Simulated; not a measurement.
Method: DFT PBE, scalar-relativistic, plane waves, PAW. Several structures of Zr4AgSe3 were relaxed, and the powder pattern of one of them was computed from 10° to 70° in 2θ (λ = 1.5406 Å; lines under 1 % are left out).

Cu Kα1 powder pattern (kinematic, no thermal factors).
2θ (°) (relative intensity): 29.29 (2), 32.45 (100), 32.63 (49), 44.27 (1), 46.55 (36), 46.69 (71), 58.00 (36), 67.95 (11), 68.37 (5)

Task: Which structure gives it?
A. Space group P-6m2 (No. 187), hexagonal, a = 3.482 Å, c = 15.670 Å. Zr on its first site has 3 Se at 2.73 Å and 3 Ag at 2.99 Å; around Ag lie 6 Zr at 2.99 Å and 6 Ag at 3.48 Å; Se on a site of symmetry -6m2 has 6 Zr at 2.75 Å; 2 more sites not described.
B. Space group I4/mmm (No. 139), tetragonal, a = 5.514 Å, c = 10.967 Å. Around Zr on a site of symmetry 4mm lie 5 Se at 2.66–2.76 Å and 1 Ag at 2.82 Å; Ag is surrounded by 6 Zr at 2.76–2.82 Å; Se on a site of symmetry 4/mmm has 6 Zr at 2.66–2.76 Å; 2 more sites not described.
C. Space group P4/mmm (No. 123), tetragonal, a = 6.763 Å, c = 3.381 Å. Around Zr lie 6 Se at 2.87–2.93 Å, 2 Ag at 2.99 Å and 6 Zr at 3.27–3.49 Å; around Ag lie 8 Zr at 2.99 Å, 2 Ag at 3.38 Å and 4 Se at 3.38 Å; Se on a site of symmetry 4/mmm has 8 Zr at 2.87 Å and 6 Se at 3.38 Å; 1 more site not described.

Result: B. Its strongest line, at 2θ = 32.45°, has d = λ/(2 sin θ) = 2.757 Å and is the (2 0 0) reflection of the conventional I4/mmm cell with a = 5.514 Å, c = 10.967 Å. The others have their strongest lines at 37.6° (A); 37.6° (C).

The cells needn't be stable.
